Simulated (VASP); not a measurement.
# La₂O₃: band structure

La₂O₃, P321 (no. 150), 5 atoms in the cell. PBE; PAW potentials La, O (PBE set).

What the run is for: bands; k points a path segment: 32; Route: fixed density (ICHARG 11).

## Input

INCAR.step1:
```
  GGA = PE
  ISMEAR = 0
  SIGMA = 0.03
  LWAVE = False
  LCHARG = True
  NBANDS = 45
  PREC = Accurate
  LASPH = True
  LREAL = False
  ALGO = Normal
  EDIFF = 1E-7
  NELM = 200
  GGA_COMPAT = False
  ENCUT = 640
  EFERMI = MIDGAP
  LMAXMIX = 6
```

INCAR.step2, as INCAR.step1 but for:
```
- LCHARG = True
+ LCHARG = False
+ ICHARG = 11
```

KPOINTS.step1:
```
Automatic mesh
0
Gamma
  5 5 8
  0 0 0
```

KPOINTS.step2:
```
path GMKGALHA,LM,KH
32
line-mode
reciprocal
 0.0000000000  0.0000000000  0.0000000000  G
 0.5000000000  0.0000000000  0.0000000000  M

 0.5000000000  0.0000000000  0.0000000000  M
 0.3333333333  0.3333333333  0.0000000000  K

 0.3333333333  0.3333333333  0.0000000000  K
 0.0000000000  0.0000000000  0.0000000000  G

 0.0000000000  0.0000000000  0.0000000000  G
 0.0000000000  0.0000000000  0.5000000000  A

 0.0000000000  0.0000000000  0.5000000000  A
 0.5000000000  0.0000000000  0.5000000000  L

 0.5000000000  0.0000000000  0.5000000000  L
 0.3333333333  0.3333333333  0.5000000000  H

 0.3333333333  0.3333333333  0.5000000000  H
 0.0000000000  0.0000000000  0.5000000000  A

 0.5000000000  0.0000000000  0.5000000000  L
 0.5000000000  0.0000000000  0.0000000000  M

 0.3333333333  0.3333333333  0.0000000000  K
 0.3333333333  0.3333333333  0.5000000000  H
```

POSCAR:
```
La2O3
1.0
    6.3702727145      0.0000000000      0.0000000000
   -3.1851363572      5.5168179998      0.0000000000
    0.0000000000      0.0000000000      3.2898942108
La O
2 3
Direct
    0.6666666667      0.3333333333      0.4981030000
    0.3333333333      0.6666666667      0.5018970000
    0.5046070000      0.0000000000      0.0000000000
    0.0000000000      0.5046070000      0.0000000000
    0.4953930000      0.4953930000      0.0000000000
```

Commands (each step's output is kept before the next begins):
```
cat potpaw_PBE.64/La/POTCAR potpaw_PBE.64/O/POTCAR > POTCAR
cp INCAR.step1 INCAR
cp KPOINTS.step1 KPOINTS
mpirun -np 1 vasp_std > vasp.out
cp INCAR.step2 INCAR
cp KPOINTS.step2 KPOINTS
mpirun -np 1 vasp_std > vasp.out
```

## Result

- Smallest gap over path and mesh (eV): 1.644
- Fermi level (eV): 3.909

Limits: PBE gaps are mostly well below measured ones.

VASP 6.6.1 took 1967 s on 1 core (Intel Xeon Platinum 8259CL @ 2.50GHz (Skylake/Cascade Lake)), a shared host.
